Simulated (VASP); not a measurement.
# MgTe in VASP: one cell, several levels of theory, part 2 of 2

The system is MgTe in the rocksalt structure, a generated structure that needn't be the ground state.

VASP 6.6.1, plane waves, PAW. The steps go on from the part before.

**3. Single point with r2SCAN**

INCAR reads:

```
ENCUT = 520.000000
SIGMA = 0.010000
EDIFF = 1.00e-07
ALGO = Normal
METAGGA = R2SCAN
PREC = Accurate
IBRION = -1
ISIF = 2
ISMEAR = 0
NBANDS = 11
NELM = 120
NSW = 0
LASPH = .TRUE.
LCHARG = .TRUE.
LELF = .TRUE.
LWAVE = .FALSE.
LREAL = .FALSE.
```

KPOINTS reads:

```
KPOINTS created by Atomic Simulation Environment
0
Gamma
8 8 8
0 0 0
```

KPOINTS_OPT reads:

```
special points
8
Reciprocal
0.0000000000 0.0000000000 0.0000000000 1
0.5000000000 0.0000000000 0.5000000000 1
0.6250000000 0.2500000000 0.6250000000 1
0.3750000000 0.3750000000 0.7500000000 1
0.5000000000 0.5000000000 0.5000000000 1
0.5000000000 0.2500000000 0.7500000000 1
-0.0703120000 0.0000000000 0.0703130000 1
0.0000000000 0.5000000000 0.5000000000 1
```

POSCAR reads:

```
Mg Te
 1.0000000000000000
     0.0000000000000000    2.9754042787118458    2.9754042787118458
     2.9754042787118458   -0.0000000000000000    2.9754042787118458
     2.9754042787118458    2.9754042787118458    0.0000000000000000
 Mg  Te
   1   1
Cartesian
  0.0000000000000000 -0.0000000000000000 -0.0000000000000000
  2.9754042787118462  2.9754042787118462  2.9754042787118462
```

Command:

```bash
$ mpirun -np 1 vasp_std
```

Printed to the terminal (iteration lines stand in OSZICAR):

```text
POSCAR found type information on POSCAR MgTe
 POSCAR found :  2 types and       2 ions
 -----------------------------------------------------------------------------
|                                                                             |
|                                                                             |
|     You enforced a specific xc type in the INCAR file but a different       |
|     I HOPE YOU KNOW WHAT YOU ARE DOING!                                     |
|                                                                             |
 -----------------------------------------------------------------------------

 LDA part: xc-table for (None), standard interpolation
 POSCAR, INCAR and KPOINTS ok, starting setup
 FFT: planning ... GRIDC
 FFT: planning ... GRID_SOFT
 FFT: planning ... GRID
 WAVECAR not read
 entering main loop
 Start KPOINTS_OPT (optional k-point list driver)
k-point batch [1-8\8]
```

OSZICAR:

```text
N       E                     dE             d eps       ncg     rms          rms(c)
DAV:   1    -0.445360875805E+01   -0.44536E+01   -0.32801E+03   654   0.590E+02
DAV:   2    -0.313881825526E+02   -0.26935E+02   -0.25849E+02   793   0.855E+01
DAV:   3    -0.325924601765E+02   -0.12043E+01   -0.12025E+01   815   0.199E+01
DAV:   4    -0.326026564053E+02   -0.10196E-01   -0.10196E-01   738   0.217E+00
DAV:   5    -0.326028356771E+02   -0.17927E-03   -0.17927E-03   746   0.279E-01    0.359E+00
DAV:   6    -0.315280467477E+02    0.10748E+01   -0.46499E-01   668   0.358E+00    0.303E+00
DAV:   7    -0.315283356155E+02   -0.28887E-03   -0.19487E-01   700   0.210E+00    0.138E+00
DAV:   8    -0.315299535262E+02   -0.16179E-02   -0.52737E-03   722   0.491E-01    0.347E-01
DAV:   9    -0.315299172373E+02    0.36289E-04   -0.61142E-04   738   0.149E-01    0.133E-01
DAV:  10    -0.315299329989E+02   -0.15762E-04   -0.15474E-05   734   0.308E-02    0.639E-02
DAV:  11    -0.315299407272E+02   -0.77283E-05   -0.90483E-06   683   0.163E-02    0.740E-03
DAV:  12    -0.315299396990E+02    0.10282E-05   -0.41006E-07   728   0.383E-03    0.469E-03
DAV:  13    -0.315299397248E+02   -0.25853E-07   -0.21357E-08   364   0.886E-04
   1 F= -.31529940E+02 E0= -.31529940E+02  d E =-.199040E-64
       N       E                     dE             ncg
DAV:   1     0.643928818847E+03   -0.12206E+04      176
DAV:   2     0.437892598616E+03   -0.20604E+03      210
DAV:   3     0.429546608754E+03   -0.83460E+01      237
DAV:   4     0.429472441520E+03   -0.74167E-01      220
DAV:   5     0.429471089777E+03   -0.13517E-02      216
DAV:   6     0.429471059274E+03   -0.30503E-04      231
DAV:   7     0.429471058363E+03   -0.91160E-06      222
DAV:   8     0.429471058329E+03   -0.33848E-07      199
```

OUTCAR, selected sections:

```text
k-points           NKPTS =     29   k-points in BZ     NKDIM =     29   number of bands    NBANDS=     11

   NELECT =       8.0000    total number of electrons

   dimension x,y,z NGX =    32 NGY =   32 NGZ =   32
   dimension x,y,z NGXF=    64 NGYF=   64 NGZF=   64

  energy-cutoff  :      520.00
  volume of cell :       52.68
      direct lattice vectors                 reciprocal lattice vectors
     0.000000000  2.975404279  2.975404279    -0.168044391  0.168044391  0.168044391
     2.975404279  0.000000000  2.975404279     0.168044391 -0.168044391  0.168044391
     2.975404279  2.975404279  0.000000000     0.168044391  0.168044391 -0.168044391

 k-points in reciprocal lattice and weights: KPOINTS created by Atomic Simulation Env
   0.00000000  0.00000000  0.00000000       0.002
   0.12500000  0.00000000  0.00000000       0.016
   0.25000000  0.00000000  0.00000000       0.016
   0.37500000  0.00000000  0.00000000       0.016
   0.50000000  0.00000000  0.00000000       0.008
   0.12500000  0.12500000  0.00000000       0.012
   0.25000000  0.12500000  0.00000000       0.047
   0.37500000  0.12500000  0.00000000       0.047
[... 21 more k-points ...]

 E-fermi :   4.4710

 k-point     1 :       0.0000    0.0000    0.0000
  band No.  band energies     occupation
      1      -7.4257      2.00000
      2       4.3533      2.00000
      3       4.3533      2.00000
      4       4.3533      2.00000
      5       7.3961      0.00000
      6      10.8661      0.00000
      7      10.8661      0.00000
      8      10.8661      0.00000
      9      13.0388      0.00000
     10      13.0388      0.00000
     11      13.5282      0.00000

 k-point     2 :       0.1250    0.0000    0.0000
  band No.  band energies     occupation
      1      -7.2905      2.00000
      2       3.2098      2.00000
      3       4.2588      2.00000
      4       4.2588      2.00000
      5       8.1983      0.00000
      6      10.7501      0.00000
      7      11.0364      0.00000
      8      11.0364      0.00000
      9      11.8834      0.00000
     10      11.8834      0.00000
     11      13.1346      0.00000

 k-point     3 :       0.2500    0.0000    0.0000
  band No.  band energies     occupation
      1      -6.9220      2.00000
      2       1.4325      2.00000
      3       4.0558      2.00000
      4       4.0558      2.00000
      5       8.4781      0.00000
      6      10.2341      0.00000
      7      10.2341      0.00000
      8      11.5900      0.00000
      9      12.6398      0.00000
     10      12.6525      0.00000
     11      12.6525      0.00000

 k-point     4 :       0.3750    0.0000    0.0000
  band No.  band energies     occupation
      1      -6.4660      2.00000
      2       0.0215      2.00000
      3       3.8804      2.00000
      4       3.8804      2.00000
      5       8.2583      0.00000
      6       9.5224      0.00000
      7       9.5224      0.00000
      8      11.4623      0.00000
      9      14.1918      0.00000
     10      14.3797      0.00000
     11      14.3797      0.00000

 k-point     5 :       0.5000    0.0000    0.0000
  band No.  band energies     occupation
      1      -6.2361      2.00000
      2      -0.5390      2.00000
      3       3.8142      2.00000
      4       3.8142      2.00000
      5       8.1606      0.00000
      6       9.2768      0.00000
      7       9.2768      0.00000
      8      11.2595      0.00000
      9      15.6563      0.00000
     10      16.4147      0.00000
     11      16.4147      0.00000

 k-point     6 :       0.1250    0.1250    0.0000
  band No.  band energies     occupation
      1      -7.2458      2.00000
      2       3.3134      2.00000
      3       3.9733      2.00000
      4       3.9733      2.00000
      5       8.5702      0.00000
      6      10.0247      0.00000
      7      10.5677      0.00000
      8      11.5645      0.00000
      9      11.5645      0.00000
     10      13.2592      0.00000
     11      13.9660      0.00000

 k-point     7 :       0.2500    0.1250    0.0000
  band No.  band energies     occupation
      1      -6.9551      2.00000
      2       1.9534      2.00000
      3       3.6690      2.00000
      4       3.7857      2.00000
      5       8.6947      0.00000
      6       9.7889      0.00000
      7      10.2199      0.00000
      8      11.4665      0.00000
      9      12.6047      0.00000
     10      13.4351      0.00000
     11      13.8191      0.00000

 k-point     8 :       0.3750    0.1250    0.0000
  band No.  band energies     occupation
      1      -6.5206      2.00000
      2       0.5135      2.00000
      3       3.4513      2.00000
      4       3.5076      2.00000
      5       8.2733      0.00000
      6       9.4800      0.00000
      7      10.5385      0.00000
      8      11.4759      0.00000
      9      12.8445      0.00000
     10      14.9152      0.00000
     11      15.0480      0.00000

 k-point     9 :       0.5000    0.1250    0.0000
  band No.  band energies     occupation
      1      -6.1926      2.00000
      2      -0.3136      2.00000
      3       3.1141      2.00000
      4       3.5519      2.00000
      5       8.1954      0.00000
      6       9.2771      0.00000
      7       9.8830      0.00000
      8      12.5933      0.00000
      9      13.4279      0.00000
     10      16.0378      0.00000
     11      16.3711      0.00000

 k-point    10 :      -0.3750    0.1250    0.0000
  band No.  band energies     occupation
      1      -6.2698      2.00000
      2      -0.1339      2.00000
      3       2.9519      2.00000
      4       3.7831      2.00000
      5       8.5427      0.00000
      6       9.2684      0.00000
      7       9.6360      0.00000
      8      12.6413      0.00000
      9      13.8844      0.00000
     10      14.1172      0.00000
     11      16.0132      0.00000

 k-point    11 :      -0.2500    0.1250    0.0000
  band No.  band energies     occupation
      1      -6.6719      2.00000
      2       0.9361      2.00000
      3       3.0622      2.00000
      4       4.1002      2.00000
      5       9.1265      0.00000
      6       9.6028      0.00000
      7       9.8432      0.00000
      8      11.5180      0.00000
      9      12.3796      0.00000
     10      13.5812      0.00000
     11      15.3061      0.00000

 k-point    12 :      -0.1250    0.1250    0.0000
  band No.  band energies     occupation
      1      -7.0769      2.00000
      2       2.3098      2.00000
      3       3.5490      2.00000
      4       4.3162      2.00000
      5       9.0029      0.00000
      6      10.4799      0.00000
      7      10.5153      0.00000
      8      10.5622      0.00000
      9      11.3785      0.00000
     10      13.2827      0.00000
     11      14.0371      0.00000

 k-point    13 :       0.2500    0.2500    0.0000
  band No.  band energies     occupation
      1      -6.7594      2.00000
      2       1.8172      2.00000
      3       3.2546      2.00000
      4       3.2546      2.00000
      5       7.5073      0.00000
      6       8.9052      0.00000
      7      11.6732      0.00000
      8      13.0024      0.00000
      9      13.0024      0.00000
     10      13.8958      0.00000
     11      15.4860      0.00000

 k-point    14 :       0.3750    0.2500    0.0000
  band No.  band energies     occupation
      1      -6.4048      2.00000
      2       0.9370      2.00000
      3       2.7613      2.00000
      4       3.0200      2.00000
      5       6.9655      0.00000
      6       9.0307      0.00000
      7      12.0228      0.00000
      8      12.3390      0.00000
      9      14.2874      0.00000
     10      15.6217      0.00000
     11      16.1431      0.00000

 k-point    15 :       0.5000    0.2500    0.0000
  band No.  band energies     occupation
      1      -6.0749      2.00000
      2       0.2374      2.00000
      3       2.0558      2.00000
      4       3.0434      2.00000
      5       7.0234      0.00000
      6      10.1691      0.00000
      7      11.3952      0.00000
      8      11.9600      0.00000
      9      14.6721      0.00000
     10      16.4379      0.00000
     11      16.6293      0.00000

 k-point    16 :      -0.3750    0.2500    0.0000
  band No.  band energies     occupation
      1      -6.0258      2.00000
      2       0.1608      2.00000
      3       1.6336      2.00000
      4       3.3197      2.00000
      5       7.4594      0.00000
      6      10.6810      0.00000
      7      10.9419      0.00000
      8      12.8424      0.00000
      9      13.8058      0.00000
     10      14.4019      0.00000
     11      15.5621      0.00000

[... the tables of k-points 17 to 29 left out ...]

  Total       -0.0569086     -0.0569086     -0.0569086      0.0000000      0.0000000      0.0000000
  in kB       -1.7306961     -1.7306961     -1.7306961      0.0000000      0.0000000      0.0000000
  external PRESSURE =      -1.7306961 kB  Pullay stress =       0.0000000 kB

 POSITION                                       TOTAL-FORCE (eV/Angst)
 -----------------------------------------------------------------------------------
      0.00000      0.00000      0.00000        -0.000000      0.000000     -0.000000
      2.97540      2.97540      2.97540         0.000000     -0.000000      0.000000
 -----------------------------------------------------------------------------------
    total drift:                               -0.000000     -0.000000      0.000000

  FREE ENERGIE OF THE ION-ELECTRON SYSTEM (eV)
  ---------------------------------------------------
  free  energy   TOTEN  =       -31.5299397248 eV

  energy  without entropy=      -31.5299397248  energy(sigma->0) =      -31.52993972
```

Hardware: 1 MPI rank of Intel Xeon Platinum 8488C, shared host.

The levels at the points of KPOINTS_OPT are read from vasprun.xml.

Band energies at the special points (eV, zero at the top of v, the last band that the electrons fill by count):

| point | v−1 | v | c | c+1 |
| --- | --- | --- | --- | --- |
| Γ | 0.00 | 0.00 | 3.04 | 6.51 |
| X | -1.86 | -1.86 | 0.96 | 3.57 |
| U | -3.39 | -1.49 | 2.23 | 5.75 |
| K | -3.39 | -1.49 | 2.23 | 5.75 |
| L | -0.54 | -0.54 | 3.81 | 4.92 |
| W | -3.28 | -2.70 | 3.73 | 5.88 |

The r2SCAN gap is 0.96 eV and indirect ((-0.07, 0.00, 0.07) to X), with 2.82 eV as the least direct one. Pressure: -0.17 GPa; the forces vanish within 0.01 eV/Å.

**4. Results**

This closing draws on all 2 parts.

```
 level  gap (eV)  pressure (GPa)  unnamed: gap (eV)  unnamed: pressure (GPa)
   PBE      0.43            0.52              0.45                    0.58
r2SCAN      0.96           -0.17              1.00                   -0.04
```

What this shows: The gap spans 0.43 eV (PBE) to 0.96 eV (r2SCAN). Spin-orbit coupling is left out, though the cell holds Te (Z = 52); in an element this heavy it can shift bands and gaps by tenths of an eV. At this one volume the pressure spans -0.2 GPa (r2SCAN) to 0.5 GPa (PBE): PBE wants the largest cell and r2SCAN the smallest. The two programs agree on the gap within 0.05 eV, far less than the spread between functionals. Datasets and cutoffs are each program's own. VASP's cell holds 8 valence electrons and the unnamed code's 26.

Wall-clock times with 2 atoms in the input: PBE single point, 15 s; r2SCAN single point, 44 s. They ran on one MPI rank of Intel Xeon Platinum 8488C. Each time covers all that its run computed. The machines were shared with other jobs, which can slow a run.
